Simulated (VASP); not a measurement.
# AlAs (P6_3mc) in VASP: notebook

The runs below take AlAs through single point, with PBE, LDA, r2SCAN.

Program: VASP 6.6.1. These are calculated values, not measurements. Logs are shortened: lines on timing, memory, paths and dates and some standing lists are left out, and cuts for length are marked.

### 1 The structure

Symmetry: P6_3mc, No. 186, hexagonal system. The conventional cell has a = 4.007 Å, b = 4.007 Å, c = 6.584 Å, α = 90.00°, β = 90.00°, γ = 120.00°. Al (site symmetry 3m) is surrounded by 4 As at 2.46 to 2.47 Å. Around As (site symmetry 3m) lie 4 Al at 2.46 to 2.47 Å.

The cell was built by a generator and needn't be a form met in nature.

### 2 Single point, PBE

The input, INCAR:

```
SYSTEM = AlAs
PREC = Accurate ; ENCUT = 520
EDIFF = 1E-7 ; ISMEAR = 0
SIGMA = 0.01 ; LREAL = .False.
LASPH = .True. ; NELM = 100
ALGO = Fast ; ISIF = 2
LWAVE = .False. ; LCHARG = .False.
GGA = PE ; NBANDS = 16
```

The input, KPOINTS:

```
regular mesh
0
Gamma
  6 6 4
  0 0 0
```

The input, POSCAR:

```
AlAs
1.0
    4.0069800254      0.0000000000      0.0000000000
   -2.0034900127      3.4701464945      0.0000000000
    0.0000000000      0.0000000000      6.5841379821
Al As
2 2
Direct
    0.3333333333      0.6666666667      0.0002552169
    0.6666666667      0.3333333333      0.5002552169
    0.3333333333      0.6666666667      0.3747447831
    0.6666666667      0.3333333333      0.8747447831
```

Potentials or basis: VASP PAW PBE potentials, release 64 (Al, As).

Command:

```bash
$ cat potpaw_PBE.64/Al/POTCAR potpaw_PBE.64/As/POTCAR > POTCAR
$ mpirun -np 1 vasp_std > vasp.out
```

OUTCAR:

```text
SYSTEM = AlAs
   PREC = Accurate
   ENCUT = 520
   EDIFF = 1E-7
   ISMEAR = 0
   LREAL = .False.
   LASPH = .True.
   NELM = 100
   ISIF = 2
   GGA = PE

 ion  position               nearest neighbor table
   1  0.333  0.667  0.000-   4 2.46   4 2.46   4 2.46   3 2.47
   2  0.667  0.333  0.500-   3 2.46   3 2.46   3 2.46   4 2.47
   3  0.333  0.667  0.375-   2 2.46   2 2.46   2 2.46   1 2.47
   4  0.667  0.333  0.875-   1 2.46   1 2.46   1 2.46   2 2.47

  LATTYP: Found a hexagonal cell.
 ALAT       =     4.0069800254
 C/A-ratio  =     1.6431671584

  Lattice vectors:

 A1 = (   4.0069800254,   0.0000000000,   0.0000000000)
 A2 = (  -2.0034900127,   3.4701464945,   0.0000000000)
 A3 = (   0.0000000000,   0.0000000000,   6.5841379821)

Analysis of symmetry for initial positions (statically):
=====================================================================
 Subroutine PRICEL returns:
 Original cell was already a primitive cell.

 Routine SETGRP: Setting up the symmetry group for a
 hexagonal supercell.

 Subroutine GETGRP returns: Found 12 space group operations
 (whereof  6 operations were pure point group operations)
 out of a pool of 24 trial point group operations.

The static configuration has the point symmetry C_3v.
 The point group associated with its full space group is C_6v.

Analysis of symmetry for dynamics (positions and initial velocities):
=====================================================================
 Subroutine PRICEL returns:
 Original cell was already a primitive cell.

 Routine SETGRP: Setting up the symmetry group for a
 hexagonal supercell.

 Subroutine GETGRP returns: Found 12 space group operations
 (whereof  6 operations were pure point group operations)
 out of a pool of 24 trial point group operations.

The dynamic configuration has the point symmetry C_3v.
 The point group associated with its full space group is C_6v.

 Subroutine INISYM returns: Found 12 space group operations
 (whereof  6 operations are pure point group operations),
 and found     1 'primitive' translations

----------------------------------------------------------------------------------------

                                     Primitive cell

  volume of cell :      91.5512

  direct lattice vectors                    reciprocal lattice vectors
     4.006980025  0.000000000  0.000000000     0.249564508  0.144086136  0.000000000
    -2.003490013  3.470146494  0.000000000     0.000000000  0.288172272  0.000000000
     0.000000000  0.000000000  6.584137982     0.000000000  0.000000000  0.151880171

  length of vectors
     4.006980025  4.006980025  6.584137982     0.288172272  0.288172272  0.151880171

  position of ions in fractional coordinates (direct lattice)
     0.333333333  0.666666667  0.000255217
     0.666666667  0.333333333  0.500255217
     0.333333333  0.666666667  0.374744783
     0.666666667  0.333333333  0.874744783

  ion indices of the primitive-cell ions
   primitive index   ion index
                 1           1
                 2           2
                 3           3
                 4           4

----------------------------------------------------------------------------------------

 KPOINTS: regular mesh

Automatic generation of k-mesh.
 Grid dimensions read from file:
 generate k-points for:    6    6    4

 Generating k-lattice:

  Cartesian coordinates                     Fractional coordinates (reciprocal lattice)
     0.041594085  0.024014356  0.000000000     0.166666667  0.000000000  0.000000000
     0.000000000  0.048028712  0.000000000     0.000000000  0.166666667  0.000000000
     0.000000000  0.000000000  0.037970043     0.000000000  0.000000000  0.250000000

  Length of vectors
     0.048028712  0.048028712  0.037970043

  Shift w.r.t. Gamma in fractional coordinates (k-lattice)
     0.000000000  0.000000000  0.000000000

 Subroutine IBZKPT returns following result:
 ===========================================

 Found     21 irreducible k-points:

 Following reciprocal coordinates:
            Coordinates               Weight
  0.000000  0.000000  0.000000      1.000000
  0.166667  0.000000  0.000000      6.000000
  0.333333 -0.000000  0.000000      6.000000
  0.500000 -0.000000  0.000000      3.000000
  0.166667  0.166667  0.000000      6.000000
  0.333333  0.166667  0.000000     12.000000
[... 13 lines left out ...]
  0.333333  0.166667  0.500000     12.000000
  0.333333  0.333333  0.500000      2.000000
   k-points           NKPTS =     21   k-points in BZ     NKDIM =     21   number of bands    NBANDS=     16
   number of dos      NEDOS =    301   number of ions     NIONS =      4
   total plane-waves  NPLWV =  45000
   dimension x,y,z NGX =    30 NGY =   30 NGZ =   50
   dimension x,y,z NGXF=    60 NGYF=   60 NGZF=  100
   ions per type =               2   2
   NGX,Y,Z   is equivalent  to a cutoff of  12.45, 12.45, 12.62 a.u.
   NGXF,Y,Z  is equivalent  to a cutoff of  24.89, 24.89, 25.25 a.u.
 SYSTEM =  AlAs
   PREC   = accura    normal or accurate (medium, high low for compatibility)
   ISTART =      0    job   : 0-new  1-cont  2-samecut
   ICHARG =      2    charge: 1-file 2-atom 10-const
   ISPIN  =      1    spin polarized calculation?
   LNONCOLLINEAR =      F non collinear calculations
   LSORBIT =      F    spin-orbit coupling
   LASPH  =      T    aspherical Exc in radial PAW
   ENCUT  =  520.0 eV  38.22 Ry    6.18 a.u.   7.45  7.45 12.24*2*pi/ulx,y,z
   NELM   =    100;   NELMIN=  2; NELMDL= -5     # of ELM steps
   EDIFF  = 0.1E-06   stopping-criterion for ELM
   LREAL  =      F    real-space projection
   EDIFFG = 0.1E-05   stopping-criterion for IOM
   NSW    =      0    number of steps for IOM
   IBRION =     -1    ionic relax: 0-MD 1-quasi-New 2-CG
   NFREE  =      0    steps in history (QN), initial steepest desc. (CG)
   ISIF   =      2    stress and relaxation
   ISYM   =      2    0-nonsym 1-usesym 2-fastsym
   POTIM  = 0.5000    time-step for ionic-motion
   TEBEG  =    0.0;   TEEND  =   0.0 temperature during run
   PSTRESS=    0.0 pullay stress
   NELECT =      16.0000    total number of electrons
   NUPDOWN=      -1.0000    fix difference up-down
   EMIN   =  10.00;   EMAX   =-10.00  energy-range for DOS
   EFERMI =   0.00;   METHOD = LEGACY
   ISMEAR =     0;   SIGMA  =   0.01  broadening in eV -4-tet -1-fermi 0-gaus
   EFERMI_NEDOS =   21; number of points for ismear=-14 and -15
   IALGO  =     68    algorithm
   IMIX   =      4    mixing-type and parameters
     AMIX     =   0.40;   BMIX     =  1.00
     AMIX_MAG =   1.60;   BMIX_MAG =  1.00
  volume/ion in A,a.u.               =      22.89       154.45
  Fermi-wavevector in a.u.,A,eV,Ry     =   0.915293  1.729653 11.398437  0.837761
  Thomas-Fermi vector in A             =   2.040018
   LORBIT       =      0    0 simple, 1 ext, 2 COOP (PROOUT), +10 PAW based schemes
   GGA     = PE    functional components
   LHFCALC =     F    Hartree Fock is set to
   AEXX    =    0.0000 exact exchange contribution
   IVDW    =     0    specifies the selected vdW correction
   LEPSILON=     F    determine dielectric tensor
   LRPA    =     F    only Hartree local field effects (RPA)
 non-spin polarized calculation
 RMM-DIIS sequential band-by-band and
 Gauss-broadening in eV      SIGMA  =   0.01
  energy-cutoff  :      520.00
  volume of cell :       91.55
 maximum number of plane-waves:      2539
 NGX is ok and might be reduce to    30
   NGX = 15   NGY = 15   NGZ = 25

 number of electron      16.0000000 magnetization

 Free energy of the ion-electron system (eV)
  ---------------------------------------------------
  ext. energy  EPLUGINS =         0.00000000
  ---------------------------------------------------
  free energy    TOTEN  =       -18.72798116 eV

  energy without entropy =      -18.72798116  energy(sigma->0) =      -18.72798116

 E-fermi :   3.9957     XC(G=0):  -8.9975

 val. band max:        3.9137389424   @ k =   0.0000   0.0000   0.0000
 cond. band min:       5.6555100350   @ k =   0.5000  -0.0000   0.0000
 fundamental gap:      1.7417710926
 Fermi energy:         3.9957235544

 k-point     1 :       0.0000    0.0000    0.0000
  band No.  band energies     occupation
      1      -8.0099      2.00000
      2      -6.6093      2.00000
      3      -1.7333      2.00000
      4       2.9420      2.00000
      5       2.9420      2.00000
      6       3.7863      2.00000
[... 8 lines left out ...]
     15       9.4841      0.00000
     16      11.1380      0.00000

 k-point     2 :       0.1667    0.0000    0.0000
  band No.  band energies     occupation
      1      -7.7726      2.00000
      2      -6.4436      2.00000
      3      -1.5321      2.00000
      4       1.3937      2.00000
      5       2.2325      2.00000
      6       2.5138      2.00000
[... 8 lines left out ...]
     15       9.9043      0.00000
     16      10.4105      0.00000

 k-point     3 :       0.3333   -0.0000    0.0000
  band No.  band energies     occupation
      1      -7.1490      2.00000
      2      -6.1190      2.00000
      3      -1.3305      2.00000
      4       0.0003      2.00000
      5       0.3087      2.00000
      6       1.9113      2.00000
[... 8 lines left out ...]
     15      11.2870      0.00000
     16      12.0001      0.00000

 k-point     4 :       0.5000   -0.0000    0.0000
  band No.  band energies     occupation
      1      -6.6378      2.00000
      2      -6.0642      2.00000
      3      -1.5788      2.00000
      4      -0.7665      2.00000
      5       0.3686      2.00000
      6       1.6740      2.00000
[... 8 lines left out ...]
     15      11.3175      0.00000
     16      12.6287      0.00000
[... 267 lines left out ...]
 k-point    19 :       0.1667    0.1667    0.5000
  band No.  band energies     occupation
      1      -6.8453      2.00000
      2      -6.8453      2.00000
      3      -0.4316      2.00000
      4      -0.4316      2.00000
      5       1.9203      2.00000
      6       1.9203      2.00000
[... 8 lines left out ...]
     15      10.5120      0.00000
     16      10.5120      0.00000

 k-point    20 :       0.3333    0.1667    0.5000
  band No.  band energies     occupation
      1      -6.3610      2.00000
      2      -6.3610      2.00000
      3      -1.3697      2.00000
      4      -1.3697      2.00000
      5       1.2572      2.00000
      6       1.2572      2.00000
[... 8 lines left out ...]
     15      11.5251      0.00000
     16      11.5251      0.00000

 k-point    21 :       0.3333    0.3333    0.5000
  band No.  band energies     occupation
      1      -6.1749      2.00000
      2      -6.1749      2.00000
      3      -1.4537      2.00000
      4      -1.4537      2.00000
      5       0.4924      2.00000
      6       0.4924      2.00000
[... 8 lines left out ...]
     15      11.4098      0.00000
     16      11.4098      0.00000

------------------------ aborting loop because EDIFF is reached ----------------------------------------

  FORCE on cell =-STRESS in cart. coord.  units (eV):
  Direction    XX          YY          ZZ          XY          YZ          ZX
  --------------------------------------------------------------------------------------
  -------------------------------------------------------------------------------------
  Total        1.1809696      1.1809696      1.1525992      0.0000000      0.0000000      0.0000000
  in kB       20.6673783     20.6673783     20.1708864      0.0000000      0.0000000      0.0000000
  external PRESSURE =      20.5018810 kB  Pullay stress =       0.0000000 kB

 VOLUME and BASIS-vectors are now :
 -----------------------------------------------------------------------------
  energy-cutoff  :      520.00
  volume of cell :       91.55
      direct lattice vectors                 reciprocal lattice vectors
     4.006980025  0.000000000  0.000000000     0.249564508  0.144086136  0.000000000
    -2.003490013  3.470146494  0.000000000     0.000000000  0.288172272  0.000000000
     0.000000000  0.000000000  6.584137982     0.000000000  0.000000000  0.151880171

 POSITION                                       TOTAL-FORCE (eV/Angst)
 -----------------------------------------------------------------------------------
     -0.00000      2.31343      0.00168        -0.000000      0.000000     -0.001582
      2.00349      1.15672      3.29375         0.000000     -0.000000     -0.001582
     -0.00000      2.31343      2.46737         0.000000     -0.000000      0.001582
      2.00349      1.15672      5.75944         0.000000     -0.000000      0.001582
 -----------------------------------------------------------------------------------
    total drift:                               -0.000000     -0.000000      0.000319

  FREE ENERGIE OF THE ION-ELECTRON SYSTEM (eV)
  ---------------------------------------------------
  free  energy   TOTEN  =       -18.7279811567 eV

  energy  without entropy=      -18.7279811567  energy(sigma->0) =      -18.72798116
```

Wall time 49 s (1 thread of AMD EPYC 7R43 (Zen 3), shared host); peak memory 0.16 GiB.

What came out:

```
Free energy            : -18.7280 eV
Pressure               : 2.1 GPa
Band gap on the k mesh : 1.74 eV, indirect (least direct gap 1.77 eV)
```

Levels at points of the mesh, in eV from the valence-band top:
```csv
k point,band 5,band 6,band 7,band 8,band 9,band 10,band 11,band 12
"(0.00, 0.00, 0.00)",-0.97,-0.13,0.00,0.00,1.77,2.00,3.96,3.96
"(0.50, 0.00, 0.00)",-3.55,-2.24,-2.06,-0.91,1.74,3.03,3.79,4.58
"(0.00, 0.00, 0.50)",-0.54,-0.54,-0.54,-0.54,2.54,2.54,4.55,4.55
"(0.50, 0.00, 0.50)",-1.75,-1.75,-1.69,-1.69,1.94,1.94,3.12,3.12
```

A k mesh can miss the band edges. Expect the measured gap to be larger: semilocal functionals such as PBE lack the derivative discontinuity.

[end of part 1 of 2]
